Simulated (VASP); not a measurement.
Input of a VASP 6.6.1 run:

INCAR

```
SYSTEM = Sn5S8
PREC     = Accurate       ! precision mode
ENCUT    = 520            ! plane-wave cutoff, eV
EDIFF    = 1E-6           ! SCF threshold, eV
ISMEAR   = -1             ! smearing method
SIGMA    = 0.05           ! smearing width, eV
LREAL    = .False.        ! projectors in reciprocal space
LASPH    = .True.         ! aspherical terms in the spheres
NELM     = 100            ! most SCF steps
ALGO     = Fast           ! electronic algorithm
ISIF     = 2              ! what is computed and relaxed
LWAVE    = .False.        ! write WAVECAR
LCHARG   = .True.         ! write CHGCAR
GGA      = PS             ! functional
LELF     = .True.         ! ELF
LVHAR    = .True.       
NBANDS   = 71             ! bands
```

The input KPOINTS:

```
Automatic mesh
0
Gamma
  2 2 1
  0 0 0
```

POSCAR

```
Sn5S8
1.0
    7.4000000000      0.0000000000      0.0000000000
   -3.7000000000      6.4085880000      0.0000000000
    0.0000000000      0.0000000000     13.9000000000
Sn S
5 8
Direct
    0.0041430923     -0.0360921938      0.1497482014
    0.0207820113      0.4995640225      0.1877841727
    0.5025321970     -0.0099085789      0.1747553957
    0.4773868977      0.4936656874      0.1786043165
    0.0143965137      1.0338470814      0.3997482014
    0.3483026511      0.1647944914      0.2940575540
    0.1740998909      0.3304159980      0.0664100719
    0.3550444543      0.6821159357      0.2934676259
    0.1761569561      0.7740706689      0.0599640288
    0.8406399180      0.1590365928      0.2862014388
    0.6816642691      0.3414636734      0.0835899281
    0.8462725732      0.6791667681      0.2837050360
    0.6627190456      0.7986002533      0.0660287770
```

Potentials or basis: VASP PAW PBE potentials, release 64 (Sn_d, S).

The run is started by

```sh
$ cat potpaw_PBE.64/Sn_d/POTCAR potpaw_PBE.64/S/POTCAR > POTCAR
$ mpirun -np 1 vasp_std > vasp.out
```

Q: Predict the band gap on the k mesh.

A: None (metal or under the smearing width).

Q: Estimate the largest force.

A: 1.084 eV/Å.

Forces in eV/Å, atoms in the order of the input:
```
Sn   0.256  0.319 -0.033
Sn  -0.286 -0.332 -0.141
Sn   0.126 -0.077 -0.528
Sn   1.013 -0.268  0.277
Sn   0.489 -0.547 -0.039
S   -0.259  0.062 -0.280
S   -0.329  0.006  0.251
S   -0.093 -0.360 -0.093
S   -0.150  0.852  0.359
S   -0.050  0.069 -0.223
S   -0.068 -0.367  0.152
S    0.016  0.212  0.502
S   -0.665  0.430 -0.205
```

Caveat: the k mesh is coarse (spacing up to 0.49 Å⁻¹), so the values aren't converged; the PAW data sets were made with another functional, which shifts forces and pressure a little.

Run time: the PBEsol single point behind this (13 atoms in its input) needed 5.4 min (wall time) on one MPI rank of Intel Xeon 6975P-C (Granite Rapids). The host was shared with other jobs, which can slow a run.
